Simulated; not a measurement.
An input:

```yaml
crystal:
  lattice:
    - [-1.9814312347, 1.9814312347, 1.9814312347]
    - [1.9814312347, -1.9814312347, 1.9814312347]
    - [1.9814312347, 1.9814312347, -1.9814312347]
  atoms:
    - { symbol: Tl, position: [0.0, 0.0, 0.0] }
hamiltonian:
  xc: rpbe
  pseudopotentials:
    kind: paw
    paw:
      Tl: "pseudopotentials/Tl.paw"
basis:
  ecutwfc: 420
  fft_grid_basis: typed
kpoints:
  mp_grid: { grid: [12, 12, 12], shift: [0, 0, 0] }
magnetization:
  spin_polarized: false
scf:
  occupations: { method: fermi_dirac, width: 0.1 }
  lower_state_search: "off"
output:
  stress: true
```

Output

```
Engine: dft, aarch64-unknown-linux-gnu
Pseudopotentials: kind: paw
Pseudopotential: Tl, paw, valence charge 13, recommended cutoff 420 eV (normal) 
Functional definition: RPBE
  parameter kappa = 0.804
  parameter beta = 0.06672455060314922
  exchange = rpbe_x(kappa = kappa, mu = beta*pi^2/3)
  correlation = pbe_c(beta = beta)
Crystal: 1 atoms, lattice volume = 31.117 Å³
Basis set: ecut = 420 eV, 603 PW (Γ)
Bands: 11, of which v1, the nominal top of the filled ones, is band 7 counted from 1 (6 counted from 0)
Symmetry: 48 space group operations
Space group: Im-3m (ITA 229), of the structure as read, at distance tolerance 3.1e-5 Å
k-points: 72 of 1728
Non-local potential: Tl, projectors of the file, l = 0: 2, l = 1: 2, l = 2: 2, l = 3: 1
PAW form: soft (Blöchl's): semilocal exchange-correlation on the pseudo side does not see the compensation charge
PAW frozen core: Tl, regenerated for the run's functional, and the local potential with it (the file was generated under x = pbe(κ = 0.804, μ = 0.2195149727645171), c = pbe(β = 0.06672455060314922))
PAW one-centre angular grid: Tl, 590 points (default); XC on 64 Gauss nodes
Initial density: superposition of atomic densities (neutral atoms: chi_scale 0, normalization atom), corrected by the library's trained network
Initial wavefunctions: pseudopotential atomic-orbital guess
Functional: x = rpbe, c = pbe(β = 0.06672455060314922)
SCF iter   1: F=—  HF=-11459.100652 eV  |F-HF|=—  |Δ(HF+E_count)|=         —  Δρ=1.78e-3  dr2=1.12e-3  ethr=1.77e-3  ⟨swp⟩=5.4  Hψ=4967  notcnv=0
SCF iter   2: F=—  HF=-11459.099771 eV  |F-HF|=—  |Δ(HF+E_count)|=   8.81e-4  Δρ=8.20e-4  dr2=1.95e-4  ethr=8.61e-6  ⟨swp⟩=2.8  Hψ=1811  notcnv=0
SCF iter   3: F=—  HF=-11459.099698 eV  |F-HF|=—  |Δ(HF+E_count)|=   7.22e-5  Δρ=1.14e-4  dr2=5.24e-6  ethr=1.50e-6  ⟨swp⟩=2.3  Hψ=1219  notcnv=0
SCF iter   4: F=—  HF=-11459.099701 eV  |F-HF|=—  |Δ(HF+E_count)|=   2.70e-6  Δρ=6.81e-5  dr2=1.18e-6  ethr=4.03e-8  ⟨swp⟩=2.6  Hψ=1239  notcnv=0
SCF iter   5: F=—  HF=-11459.099702 eV  |F-HF|=—  |Δ(HF+E_count)|=   7.79e-7  Δρ=1.63e-5  dr2=1.02e-7  ethr=9.06e-9  ⟨swp⟩=2.9  Hψ=1246  notcnv=0
SCF iter   6: F=-11459.099702 eV  HF=-11459.099702 eV  |F-HF|=2.15e-9  |Δ(HF+E_count)|=   1.65e-8  Δρ=2.37e-6  dr2=1.15e-9  ethr=7.69e-10  ⟨swp⟩=4.0  Hψ=2132  notcnv=0
SCF 1 converged in 6 iterations: F = -11459.099702 eV  dr2 = 1.15e-9
SCF converged after 6 iterations
Free energy (F): -11459.099702 eV
Harris-Foulkes:  -11459.099702 eV  (|F-HF|=2.15e-9)
Internal energy: -11459.079159 eV  (E = F + TS)
E sigma→0 (E₀):  -11459.089431 eV
Entropy (-TS):   -0.020543 eV (-20.543 meV/atom)
Fermi energy:    9.393421 eV
--- Per-component energies (eV) ---
  E_band       = -4.743667
  E_kinetic    = 333.434508
  E_local      = -923.459795  (includes V_loc(G=0)·N_el)
  E_nonlocal   = 316.795849
  E_hartree    = 341.233717
  E_xc         = -231.055132
  E_vxc        = -141.675415  (∫ρ·V_xc dr)
  E_paw        = -10178.725411  (= ΣΔE_a)
  E_vpaw       = -272.307008  (= ΣTr[D̂ρ^β])
  E_aug_tail   = 0.000034  (compensation charges beyond the density's cutoff)
  E_ewald      = -1117.401947
  E_core_change = 0.099018  (= ΣΔE_core)
  E_smearing   = -0.020543  (= −TS)
  E_closure    = -0.000000  (closes the sum)
  Σ components = -11459.099702   (vs F -11459.099702, Δ=0.00e0)
--- Stress (GPa, compression-positive) ---
        2.003851      -0.000000       0.000000
        0.000000       2.003851       0.000000
       -0.000000      -0.000000       2.003851
  P = ⅓ Tr σ = 2.0039 GPa (20.039 kbar)
```

The RPBE equation of state behind this took 0.77 s of wall time on 2 threads (processor not recorded). The program was a development build.
